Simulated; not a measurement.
This log comes from an electronic-structure code, run on an ordered 6-atom cell of Al₂InSb₃ on the zincblende lattice (Imm2). The geometry is the r2SCAN minimum.

The cell given to it:
```cif
data_structure
_symmetry_space_group_name_H-M 'P 1'
_symmetry_Int_Tables_number 1
_cell_length_a 7.7094
_cell_length_b 7.7094
_cell_length_c 7.7094
_cell_angle_alpha 146.424
_cell_angle_beta 60.038
_cell_angle_gamma 131.779
_cell_volume 187.24
loop_
_atom_site_label
_atom_site_type_symbol
_atom_site_fract_x
_atom_site_fract_y
_atom_site_fract_z
_atom_site_occupancy
Al1 Al 0.66806 0.99969 0.66838 1
Sb1 Sb 0.43419 0.26065 0.17354 1
Al2 Al 0.33131 0.99969 0.33162 1
Sb2 Sb 0.08711 0.26065 0.82646 1
In1 In 0.00099 0.00099 0.00000 1
Sb3 Sb 0.72833 0.22833 0.50000 1
```

Main lines of the log:
```
scf.n_extra_bands = 5 over 32 filled bands (N_el = 64.0): the run solves 37 bands
Functional definition: HSE06
Crystal: 6 atoms, lattice volume = 187.238 Å³
Basis set: ecut = 420 eV, 3683 PW (Γ), FFT grids on a1+a2, a2+a3, a3
Bands: 37, of which v1, the nominal top of the filled ones, is band 32 counted from 1 (31 counted from 0)
Symmetry: 4 space group operations
Space group: Imm2 (ITA 44)
k-points: 18 of 64 (time reversal used)
[warm-up without exact exchange]
SCF 1 stopped early in 5 iterations: F = -26127.142213 eV  dr2 = 9.87e-6
[exact exchange on]
Exchange kernel: α = 0.2500, screened, ω = 0.2079 Å⁻¹, Wigner–Seitz truncation, v(0) = 1045.2251 eV·Å³, q-mesh 4×4×4
preconditioner: auto → none  [insulator: Δε(μ)=1.468 eV  ℏωp=13.3 eV]
SCF 2 stopped early in 6 iterations: F = -26145.132501 eV  dr2 = 6.17e-6
hybrid outer 1: dexx = +1.748e-2 eV, tail = 8.46e-5 eV
SCF 3 converged in 5 iterations: F = -26145.132244 eV  dr2 = 1.86e-9
hybrid outer 2: dexx = +1.358e-6 eV, tail = 1.63e-8 eV, Δε = 2.62e-3 eV, ΔF = 5.25e-3 eV/Å
NSCF: frozen V_eff on 9 k-points
hybrid SCF converged: 2 outer / 11 inner (+5 warm-up)
Free energy (F): -26145.132244 eV
Fermi energy:    6.098717 eV
--- Per-component energies (eV) ---
  E_band       = -802.526435
  E_kinetic    = 908.722762
  E_local      = -7286.807740
  E_nonlocal   = 1476.466387
  E_hartree    = 3236.363700
  E_xc         = -567.727047
  E_vxc        = -357.754667
  E_exx        = -161.278425
  E_paw        = -18821.691094
  E_vpaw       = -1693.322765
  E_ewald      = -4929.678268
  E_core_change = 0.497464
--- Forces (eV/Å), atoms counted from 1 ---
  atom   1  Al      0.00000      0.00073      0.00006
  atom   2  Sb      0.00000    -0.00878    -0.00211
  atom   3  Al      0.00000    -0.00073      0.00006
  atom   4  Sb      0.00000      0.00878    -0.00211
  atom   5  In      0.00000      0.00000    -0.00529
  atom   6  Sb      0.00000      0.00000      0.00941
--- Stress (GPa, compression-positive) ---
        0.078445       0.000000       0.000000
        0.000000      -0.275043       0.000000
        0.000000       0.000000      -0.355607
  P = ⅓ Tr σ = -0.1841 GPa (-1.841 kbar)
--- Band table (eV; the first three rows and the last of 18) ---
  k-point 0: bands = […, 2.5787, 4.1165, 4.5063, 6.0361, 6.0625, 6.0987, 7.6195, 8.3085, 8.8768, 9.8020, …]
  k-point 1: bands = […, 3.0542, 3.1355, 3.3058, 3.7844, 4.8928, 5.5089, 9.0310, 9.4606, 9.5141, 9.8881, …]
  k-point 2: bands = […, 3.1830, 3.3014, 3.7115, 3.7195, 4.2956, 4.3685, 7.9002, 7.9105, 9.5767, 9.6761, …]
  k-point 17: bands = […, 3.6479, 3.7124, 4.1730, 4.4259, 5.3906, 5.8548, 7.8179, 8.0011, 8.9800, 9.3449, …]
```

bands.tsv, columns around the gap (it counts bands from 0):
```tsv
# k_distance	band_27	band_28	band_29	band_30	band_31	band_32	band_33	band_34	band_35
# fermi_ev = 6.098717
# [0, 0, 0] at k_distance = 0.000000
# [0.5, -0.5, 0.5] at k_distance = 0.470635
# [0.2778186262, -0.2778186262, 0.7221813738] at k_distance = 1.097572
# [-0.2778186262, 0.2778186262, 0.2778186262] at k_distance = 1.593701
# [0.3056439793, 0.3056439793, -0.3056439793] at k_distance = 2.586882
# [0.6943560207, -0.3056439793, 0.3056439793] at k_distance = 3.107263
# [0, 0.5, 0] at k_distance = 3.962517
# [0.25, 0.25, 0.25] at k_distance = 4.197834
# [0.5, 0, 0] at k_distance = 4.903267
# levels_relative_to = fermi_ev
0.000	-1.982	-1.592	-0.063	-0.036	0.000	1.521	2.210	2.778	3.703
0.471	-2.386	-1.926	-1.673	-0.708	-0.244	1.719	1.902	2.881	3.246
1.098	-2.477	-2.272	-2.269	-2.074	-1.290	1.792	2.105	2.390	2.839
1.594	-2.477	-2.272	-2.269	-2.074	-1.290	1.792	2.105	2.390	2.839
2.587	-1.853	-1.190	-0.960	-0.790	-0.646	1.633	1.946	2.032	3.047
3.107	-1.853	-1.190	-0.960	-0.790	-0.646	1.633	1.946	2.032	3.047
3.963	-3.212	-2.173	-2.156	-1.010	-0.996	1.560	3.655	3.815	4.255
4.198	-2.910	-2.254	-2.072	-1.369	-1.288	2.489	2.864	4.056	4.116
4.903	-1.611	-1.574	-1.463	-0.975	-0.797	1.555	2.615	2.811	3.871
```
In order the rows are Γ, X, F₀, Σ₀, Λ₀, G₀, R, W, S.

Q: Which of these blocks stood in the input: relax, gw, phonons, dielectric, magnetization (spin_orbit)?

A: None of them. A single point prints forces and stress when the output block asks for them.

Q: Which k mesh was typed?

A: 4×4×4, Γ-centred.

Q: How were the bands filled?

A: Fixed occupations.

Command: `dft run input.yaml --threads 4 --pin off --max-ram 6451MiB --backend cpu --events-out ev --progress --plain --runs-dir out`. Wall time 3.6 min on 4 threads of Arm Neoverse V2 (shared host), load about 0.7 per core; peak host memory 4.5 GiB.

(Calculated; spin-unpolarised; the phase may be known or hypothetical.)

No spin-orbit coupling is included; it can move band edges with weight on the heavy atoms by tenths of an eV.

The program warns that its thresholds are loose for a hybrid's stress.
